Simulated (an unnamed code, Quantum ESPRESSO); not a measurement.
# Gate doping of blue phosphorene, 1 layer, part 2 of 7

Aim: where the induced charge goes and how the bands change when blue phosphorene, 1 layer is doped by a gate.

Quantum ESPRESSO 7.5; plane-wave DFT, LDA, GBRV ultrasoft pseudopotentials; geometry by the unnamed code with PAW datasets.

So far. Step 2 (Geometry from the unnamed code): Little changed from the start: no atom moved by 0.005 Å and no cell edge by 0.1 %.

**3. Ground state: neutral sheet, no gate**

The neutral sheet is the reference for densities and bands.

Level of this step: plane-wave DFT, LDA, GBRV ultrasoft pseudopotentials (Quantum ESPRESSO 7.5).

The input, g0.in:

```
&control
  prefix = 'g0'
  outdir = './out'
  pseudo_dir = './pseudo'
  calculation = 'scf'
  tprnfor = .true.
  tefield = .true.
  dipfield = .true.
/
&system
  ibrav = 0
  nat = 2
  ntyp = 1
  ecutwfc = 40
  ecutrho = 200
  occupations = 'smearing'
  smearing = 'fd'
  degauss = 0.004
  edir = 3
  emaxpos = 0.23757
  eopreg = 0.01
  eamp = 0.0
  nbnd = 11
/
&electrons
  conv_thr = 1e-07
  mixing_beta = 0.4
  electron_maxstep = 120
  mixing_mode = 'local-TF'
/
ATOMIC_SPECIES
  P   30.9738  p_lda_v1.5.uspp.F.UPF
CELL_PARAMETERS angstrom
  3.27959953224120 -0.00000000000000 -0.00000000000000
  -1.63979976612060 2.84021650916044 0.00000000000000
  -0.00000000000000 0.00000000000000 23.24000000000000
ATOMIC_POSITIONS crystal
  P   0.666666666667 0.333333333333 0.473281083753
  P   0.333333333333 0.666666666667 0.526718916247
K_POINTS automatic
  12 12 1 0 0 0
```

Run with:

```
$ OMP_NUM_THREADS=1 mpirun -n 2 pw.x -nk 2 -in g0.in > g0.out
```

Log:

```text
Program PWSCF v.7.5 starts
[citation notice left out]

     Parallel version (MPI & OpenMP), running on       2 processor cores
     Number of MPI processes:                 2
     Threads/MPI process:                     1

     MPI processes distributed on     1 nodes
[...]
Current dimensions of program PWSCF are:
     Max number of different atomic species (ntypx) = 10
     Max number of k-points (npk) =  40000
     Max angular momentum in pseudopotentials (lmaxx) =  4
     Presently no symmetry can be used with electric field

     K-points division:     npool     =       2
     Subspace diagonalization in iterative solution of the eigenvalue problem:
     a serial algorithm will be used

     G-vector sticks info
     --------------------
     sticks:   dense  smooth     PW     G-vecs:    dense   smooth      PW
     Sum         517     421    151                69497    49989    9745

     Using Slab Decomposition

     bravais-lattice index     =            0
     lattice parameter (alat)  =       6.1975  a.u.
     unit-cell volume          =    1460.8479 (a.u.)^3
     number of atoms/cell      =            2
     number of atomic types    =            1
     number of electrons       =        10.00
     number of Kohn-Sham states=           11
     kinetic-energy cutoff     =      40.0000  Ry
     charge density cutoff     =     200.0000  Ry
     scf convergence threshold =      1.0E-07
     mixing beta               =       0.4000
     number of iterations used =            8  local-TF  mixing
     Exchange-correlation=  SLA  PZ   NOGX NOGC
                           (   1   1   0   0   0   0   0)

     celldm(1)=   6.197545  celldm(2)=   0.000000  celldm(3)=   0.000000
     celldm(4)=   0.000000  celldm(5)=   0.000000  celldm(6)=   0.000000

     crystal axes: (cart. coord. in units of alat)
               a(1) = (   1.000000  -0.000000  -0.000000 )
               a(2) = (  -0.500000   0.866025   0.000000 )
               a(3) = (  -0.000000   0.000000   7.086231 )

     reciprocal axes: (cart. coord. in units 2 pi/alat)
               b(1) = (  1.000000  0.577350  0.000000 )
               b(2) = (  0.000000  1.154701  0.000000 )
               b(3) = (  0.000000  0.000000  0.141119 )

     PseudoPot. # 1 for P  read from file:
     ./pseudo/p_lda_v1.5.uspp.F.UPF
     Pseudo is Ultrasoft + core correction, Zval =  5.0
     Generated by new atomic code, or converted to UPF format
     Using radial grid of  903 points,  6 beta functions with:
                l(1) =   0
                l(2) =   0
                l(3) =   1
                l(4) =   1
                l(5) =   2
                l(6) =   2
     Q(r) pseudized with  8 coefficients,  rinner =    1.300   1.300   1.300
                                                       1.300   1.300

     atomic species   valence    mass     pseudopotential
     P                 5.00    30.97380     P ( 1.00)

     No symmetry found

   Cartesian axes

     site n.     atom                  positions (alat units)
         1        P      tau(   1) = (   0.5000000   0.2886751   3.3537791  )
         2        P      tau(   2) = (  -0.0000000   0.5773503   3.7324519  )

     number of k points=    74  Fermi-Dirac smearing, width (Ry)=  0.0040
                       cart. coord. in units 2pi/alat
        k(    1) = (   0.0000000   0.0000000   0.0000000), wk =   0.0138889
        k(    2) = (   0.0000000   0.0962250   0.0000000), wk =   0.0277778
        k(    3) = (   0.0000000   0.1924501   0.0000000), wk =   0.0277778
        k(    4) = (   0.0000000   0.2886751   0.0000000), wk =   0.0277778
        k(    5) = (   0.0000000   0.3849002   0.0000000), wk =   0.0277778
        k(    6) = (   0.0000000   0.4811252   0.0000000), wk =   0.0277778
        k(    7) = (   0.0000000  -0.5773503   0.0000000), wk =   0.0138889
        k(    8) = (   0.0833333   0.0481125   0.0000000), wk =   0.0277778
        k(    9) = (   0.0833333   0.1443376   0.0000000), wk =   0.0277778
        k(   10) = (   0.0833333   0.2405626   0.0000000), wk =   0.0277778
[...]
k(   74) = (  -0.5000000  -0.8660254   0.0000000), wk =   0.0138889

     Dense  grid:    69497 G-vectors     FFT dimensions: (  27,  27, 200)

     Smooth grid:    49989 G-vectors     FFT dimensions: (  25,  25, 180)

     Initial potential from superposition of free atoms

     starting charge       9.9997, renormalised to      10.0000

     negative rho (up, down):  1.117E-04 0.000E+00

     Adding external electric field

     Computed dipole along edir(3) :
        Dipole                0.0000 Ry au,          0.0000 Debye
        Dipole field          0.0000 Ry au,

        Potential amp.       -0.0000 Ry
        Total length         43.4781 bohr

     Starting wfcs are    8 randomized atomic wfcs +    3 random wfcs

     Self-consistent Calculation

     iteration #  1     ecut=    40.00 Ry     beta= 0.40
     Davidson diagonalization with overlap
     ethr =  1.00E-02,  avg # of iterations =  7.4

     Threshold (ethr) on eigenvalues was too large:
     Diagonalizing with lowered threshold

     Davidson diagonalization with overlap
     ethr =  3.15E-04,  avg # of iterations =  5.2

     negative rho (up, down):  4.880E-05 0.000E+00

     Adding external electric field

     Computed dipole along edir(3) :
        Dipole               -0.0083 Ry au,         -0.0210 Debye
        Dipole field         -0.0001 Ry au,

        Potential amp.        0.0062 Ry
        Total length         43.4781 bohr

     total energy              =     -31.10806402 Ry
     estimated scf accuracy    <       0.03111152 Ry

     iteration #  2     ecut=    40.00 Ry     beta= 0.40
[...]
negative rho (up, down):  1.397E-05 0.000E+00

[...]
Dipole               -0.0339 Ry au,         -0.0861 Debye
[...]
total energy              =     -31.10260203 Ry
     estimated scf accuracy    <       0.01542179 Ry

     iteration #  3     ecut=    40.00 Ry     beta= 0.40
[...]
negative rho (up, down):  1.962E-06 0.000E+00

[...]
Dipole               -0.0460 Ry au,         -0.1169 Debye
[...]
total energy              =     -31.10361058 Ry
     estimated scf accuracy    <       0.00040568 Ry

     iteration #  4     ecut=    40.00 Ry     beta= 0.40
[...]
c_bands:  1 eigenvalues not converged
     c_bands:  1 eigenvalues not converged
     c_bands:  1 eigenvalues not converged
     c_bands:  1 eigenvalues not converged
[...]
negative rho (up, down):  1.114E-07 0.000E+00

[...]
Dipole               -0.0571 Ry au,         -0.1451 Debye
[...]
total energy              =     -31.10365895 Ry
     estimated scf accuracy    <       0.00020404 Ry

     iteration #  5     ecut=    40.00 Ry     beta= 0.40
[...]
negative rho (up, down):  4.155E-07 0.000E+00

[...]
Dipole               -0.0547 Ry au,         -0.1391 Debye
[...]
total energy              =     -31.10369486 Ry
     estimated scf accuracy    <       0.00011471 Ry

     iteration #  6     ecut=    40.00 Ry     beta= 0.40
[...]
negative rho (up, down):  1.729E-05 0.000E+00

[...]
Dipole               -0.0444 Ry au,         -0.1129 Debye
[...]
total energy              =     -31.10370752 Ry
     estimated scf accuracy    <       0.00005991 Ry

     iteration #  7     ecut=    40.00 Ry     beta= 0.40
[...]
negative rho (up, down):  4.496E-05 0.000E+00

[...]
Dipole               -0.0216 Ry au,         -0.0548 Debye
[...]
total energy              =     -31.10370507 Ry
     estimated scf accuracy    <       0.00004337 Ry

     iteration #  8     ecut=    40.00 Ry     beta= 0.40
[...]
negative rho (up, down):  2.044E-04 0.000E+00

[...]
Dipole               -0.0053 Ry au,         -0.0134 Debye
[...]
total energy              =     -31.10370461 Ry
     estimated scf accuracy    <       0.00001891 Ry

     iteration #  9     ecut=    40.00 Ry     beta= 0.40
[...]
negative rho (up, down):  2.659E-04 0.000E+00

[...]
Dipole               -0.0023 Ry au,         -0.0059 Debye
[...]
total energy              =     -31.10370803 Ry
     estimated scf accuracy    <       0.00000384 Ry

     iteration # 10     ecut=    40.00 Ry     beta= 0.40
[...]
negative rho (up, down):  2.730E-04 0.000E+00

[...]
Dipole               -0.0006 Ry au,         -0.0015 Debye
[...]
total energy              =     -31.10370990 Ry
     estimated scf accuracy    <       0.00000235 Ry

     iteration # 11     ecut=    40.00 Ry     beta= 0.40
[...]
negative rho (up, down):  2.668E-04 0.000E+00

[...]
Dipole               -0.0004 Ry au,         -0.0010 Debye
[...]
total energy              =     -31.10371030 Ry
     estimated scf accuracy    <       0.00000044 Ry

     iteration # 12     ecut=    40.00 Ry     beta= 0.40
[...]
negative rho (up, down):  2.612E-04 0.000E+00

[...]
Dipole               -0.0001 Ry au,         -0.0003 Debye
[...]
total energy              =     -31.10371058 Ry
     estimated scf accuracy    <       0.00000014 Ry

     iteration # 13     ecut=    40.00 Ry     beta= 0.40
[...]
negative rho (up, down):  2.589E-04 0.000E+00

[...]
Dipole               -0.0004 Ry au,         -0.0009 Debye
[...]
End of self-consistent calculation

          k = 0.0000 0.0000 0.0000 (  6257 PWs)   bands (ev):

   -18.2736 -10.5820  -4.6134  -4.3025  -4.3025  -0.5422  -0.3110  -0.3110
     1.2381   1.7942   2.2496

          k = 0.0000 0.0962 0.0000 (  6265 PWs)   bands (ev):

   -18.1619 -10.5064  -5.1963  -4.5506  -4.5448  -0.6542   0.0045   0.3411
     1.3807   1.9103   2.3599

          k = 0.0000 0.1925 0.0000 (  6211 PWs)   bands (ev):

   -17.8289 -10.3250  -6.7880  -5.0860  -4.3681  -1.3372   0.6396   1.3552
     1.7653   2.3027   2.7112

          k = 0.0000 0.2887 0.0000 (  6235 PWs)   bands (ev):

   -17.2828 -10.3304  -8.0804  -5.6377  -4.2165  -2.0225   0.7509   1.0865
     2.3272   2.9326   3.3398

          k = 0.0000 0.3849 0.0000 (  6249 PWs)   bands (ev):

   -16.5456 -11.1976  -8.2349  -6.0781  -4.4288  -2.3488  -0.1586   1.1926
     3.0673   3.2458   4.0015

          k = 0.0000 0.4811 0.0000 (  6244 PWs)   bands (ev):

   -15.6937 -12.4359  -7.6955  -6.3558  -5.0863  -2.3092  -0.6281   1.1510
     2.4682   4.3361   5.0563

[...]
the Fermi energy is    -3.2444 ev

!    total energy              =     -31.10371062 Ry
     estimated scf accuracy    <       0.00000002 Ry
     smearing contrib. (-TS)   =      -0.00000000 Ry
     internal energy E=F+TS    =     -31.10371062 Ry

     The total energy is F=E-TS. E is the sum of the following terms:
     one-electron contribution =    -204.83383419 Ry
     hartree contribution      =     103.56738970 Ry
     xc contribution           =     -11.75369957 Ry
     ewald contribution        =      81.91643344 Ry
     electric field correction =       0.00000000 Ry

     convergence has been achieved in  13 iterations

     negative rho (up, down):  2.589E-04 0.000E+00

     Forces acting on atoms (cartesian axes, Ry/au):

     atom    1 type  1   force =     0.00000016    0.00000002    0.00972027
     atom    2 type  1   force =    -0.00000016   -0.00000002   -0.00972027

     Total force =     0.013747     Total SCF correction =     0.000275

[...]
=------------------------------------------------------------------------------=
   JOB DONE.
=------------------------------------------------------------------------------=
[key lines of the parts left out:]
Dipole field         -0.0000 Ry au,
```

This step gave:

| Item | Value |
| --- | --- |
| free energy | -423.1875 eV |
| Fermi energy | -3.244 eV |
| dipole along the normal | -1.87e-4 e·Å |
| valence top, on the run's zero | -4.170 eV |
| conduction bottom, on the run's zero | -2.349 eV |
| gap by band count | 1.821 eV |

The run needed 13 iterations to bring the estimated error under 1e-07 Ry.

**4. Density by pp.x**

plot_num = 0 writes the valence density.

The input, g0.rho.in:

```
&inputpp
  prefix = 'g0'
  outdir = './out'
  filplot = 'g0.rho.dat'
  plot_num = 0
/
```

Run with:

```
$ OMP_NUM_THREADS=1 mpirun -n 2 pp.x -in g0.rho.in > g0.rho.out
```

Log:

```text
[banner, memory and clock lines left out]
Program POST-PROC v.7.5 starts

          URL

     ./out/g0.save/

     IMPORTANT: XC functional enforced from input :
     Exchange-correlation= PZ
                           (   1   1   0   0   0   0   0)
     Any further DFT definition will be discarded
     Please, verify this is what you really want

     negative rho (up, down):  2.589E-04 0.000E+00

     Adding external electric field

     Computed dipole along edir(3) :
        Dipole               -0.0004 Ry au,         -0.0009 Debye
        Dipole field         -0.0000 Ry au,

        Potential amp.        0.0003 Ry
        Total length         43.4781 bohr

     Calling punch_plot, plot_num =   0
     Writing data to file  g0.rho.dat
     Message from routine chdens:
     namelist plot not found or invalid, exiting
```

This step gave:

- electrons by integration: 10.00 e

Mean over planes. The valence density, planar mean by z:

z (Å), valence density, planar mean (e/Å³) and a bar:
```
        7      0.000 
        8      0.000 
        9      0.008 #
       10      0.114 #########
       11      0.346 ###########################
       12      0.385 ##############################
       13      0.189 ###############
       14      0.015 #
       15      0.001 
       16      0.000 
       17      0.000
```

Valence density in the ca plane at fractional y = 0.333, with atoms of P within 0.2 Å of it. It is the smooth field of the valence electrons, not physical close to the nuclei.

Ten steps, logarithmic in the rise over the least value, from '0' (0.0 e/Å³) to '9' (1.3 e/Å³), each cell a mean:
```
00000000000000000000001357888876542100000000
00000000000000000000012468878875432100000000
00000000000000000000012478897875321100000000
00000000000000000000012468887875421100000000
00000000000000000000002367888876432100000000
00000000000000000000001245777776543100000000
00000000000000000000001134566777653210000000
00000000000000000000000123556777653210000000
00000000000000000000001235667777643100000000
```
Columns run along c (16.0 Å, from fractional 0.05 to 0.74 of the cell), rows up along a (3.3 Å). Atoms in or near the plane, at fractional coordinates: P at (0.47, 0.67).

**5. Potential by pp.x**

The neutral sheet's potential is written as the reference.

The input, g0.pot.in:

```
&inputpp
  prefix = 'g0'
  outdir = './out'
  filplot = 'g0.pot.dat'
  plot_num = 11
/
```

Run with:

```
$ OMP_NUM_THREADS=1 mpirun -n 2 pp.x -in g0.pot.in > g0.pot.out
```

(Continued in part 3 of 7.)

[Logs are printed without paths, hosts, clocks, repeated set-up lines and the standing remarks that a program may print on its own settings, such as how far it seeks lower states.]

[Hosts, paths, dates, database ids (printed as entryN), source tags and the programs' standing remarks are cut or masked in the printed files.]

[Maps of the electrostatic potential energy from the unnamed code leave out the sawtooth potential of an applied field or a dipole correction, so their vacuum need not be flat; planar profiles and work functions include it.]
